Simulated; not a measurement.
Computed with DFT PBE, scalar-relativistic, plane waves, PAW. Settings: cutoff 420 eV, Γ-centred meshes spaced at most about 0.3 Å⁻¹ (2π included), Gaussian smearing. No spin polarisation in the final relaxations.

All energies are static (0 K, no zero-point motion). All come from trial cells, and lower structures may exist.

Question: Which of these relaxed structures of Zr₂TiO₆ is the lowest in energy?
A.

```xyz
9
Lattice="3.0892 -1.8218 0.0000 3.0892 1.8218 0.0000 -0.0971 0.0000 8.5738" Properties=species:S:1:pos:R:3 pbc="T T T"
Zr    4.0556    0.0354    5.7838
Zr    2.0256    0.0354    2.7900
Ti    3.0892    1.5412    0.0000
O     4.0547    0.0708    7.9423
O     1.9951    0.0164    5.0401
O     3.0559   -1.8118    2.0323
O     3.0254   -1.8118    6.5415
O     4.0862    0.0164    3.5337
O     2.0266    0.0708    0.6315
```

B.

```xyz
9
Lattice="3.5779 0.0000 0.0000 -1.7889 3.0985 0.0000 0.0000 0.0000 8.5951" Properties=species:S:1:pos:R:3 pbc="T T T"
Zr    0.0000    2.0657    5.8130
Zr    1.7889    1.0328    2.7821
Ti    0.0000    0.0000    0.0000
O     0.0000    2.0657    7.9825
O     1.7889    1.0328    5.0568
O     0.0000    0.0000    2.0300
O     0.0000    0.0000    6.5651
O     0.0000    2.0657    3.5383
O     1.7889    1.0328    0.6126
```

C.

```xyz
9
Lattice="-1.7778 1.7778 7.5478 1.7778 -1.7778 7.5478 1.7778 1.7778 -7.5478" Properties=species:S:1:pos:R:3 pbc="T T T"
Zr    0.0000    0.0000    5.0630
Zr    0.0000    0.0000   10.0325
Ti    0.0000    0.0000    0.0000
O     0.0000    1.7778    6.3477
O     1.7778    0.0000    3.7739
O     0.0000    1.7778    1.2000
O     0.0000    1.7778    3.7739
O     1.7778    0.0000    1.2000
O     1.7778    0.0000    6.3477
```

Answer: A. It has Zr and Ti ordered on fluorite sites, space group C2 (No. 5); the next, B, with Zr and Ti ordered on fluorite sites, space group P-3m1 (No. 164), lies 10 meV/atom higher. Counting O atoms around Ti and Zr (those within 1.25 times the shortest such distance or 1.15 times the sum of covalent radii; a plus sign parts nearer from farther groups), the lowest has Zr 8, Ti 6+2 and the next has Zr 8, Ti 8.

Cells relaxed within their symmetry can be saddle points. The C2 cell of Zr2TiO6 came from shaking the P-3m1 one. Some candidate types were left out of the draw beforehand, so a known form may be missing.

Cost: 3 of the runs behind this (PBE cell relaxation; inputs of 9 atoms) took 65 s to 5.2 min of wall time each, on one thread of Arm Neoverse V2. Launch command: `dft run input.yaml --threads 1 --pin off --max-ram 2560MiB --backend cpu --events-out ev --progress --plain --runs-dir out`. The hosts were shared, and the program was a development build.
